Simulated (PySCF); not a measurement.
The system is C2FH3, in a box.

```
CELL_PARAMETERS angstrom
12.00000 0.00000 0.00000
0.00000 12.00000 0.00000
0.00000 0.00000 11.00000
ATOMIC_POSITIONS crystal
C 0.45630 0.51675 0.45964
C 0.54009 0.50629 0.54022
F 0.57955 0.41037 0.57542
H 0.41304 0.44168 0.42724
H 0.42704 0.59522 0.44037
H 0.59016 0.57875 0.57114
```

The cell isn't the ideal one: atoms moved at random, drawn with an rms of 0.05 Å.

Base run:

* Program: PySCF 2.14.0
* Functional: BHandHLYP
* Dispersion: D3(BJ)
* Potentials or basis: 6-31g* (all-electron)
* k mesh: 1 × 1 × 1
* Occupations: fixed
* Spin: no spin polarisation

Its results: gap between the frontier levels 10.30 eV.

Task: The run is repeated on the same cell with these changes: functional from BHandHLYP to rSCAN. What comes out?

Result: Gap between the frontier levels 6.01 eV.

BHandHLYP gives the wider gap, since exact exchange removes part of the self-interaction.

Caveats: this is a molecule in a periodic box at the Γ point, so its band gap is the HOMO-LUMO gap; the basis of atomic orbitals isn't converged, which shifts pressures, moduli and gaps; these D3(BJ) parameters were fitted with the three-body term, which the run leaves out (some runs).

Time and hardware: of two timed runs behind this (inputs of 6 atoms), the shorter took 7.1 s of wall time and the longer 7.5 s, on 2 threads of Intel Xeon at 2.7 GHz. The hosts were shared with other jobs, which can slow a run.
